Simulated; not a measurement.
# Au, omega (AlB2-type): geometry optimisation

Method: DFT, PBEsol, plane waves (420 eV) with PAW, scalar-relativistic. The PAW files were generated under PBE, with cores re-solved for the functional.

k-point mesh 8×8×11, Fermi-Dirac smearing 0.1 eV, no spin polarisation. Cell and atoms relax.

Starting structure:

```
Au
1.0
     4.57611    0.00000    0.00000
    -2.28805    3.96302    0.00000
     0.00000    0.00000    2.80515
Au
3
Direct
  0.00000 0.00000 0.00000
  0.33333 0.66667 0.50000
  0.66667 0.33333 0.50000
```

Problem. What cell does the relaxation end in?

Solution. P6/mmm with a = 4.652 Å, c = 2.780 Å (c/a = 0.598); 17.37 Å³ per atom against 16.96 at the start (2.4 %).

Problem. How much energy does the relaxation gain?

Solution. 9.9 meV per atom.

Run time: the PBEsol relaxation behind this (3 atoms in its input) needed 13 s of wall time on 2 threads (processor not recorded). The program was a development build.
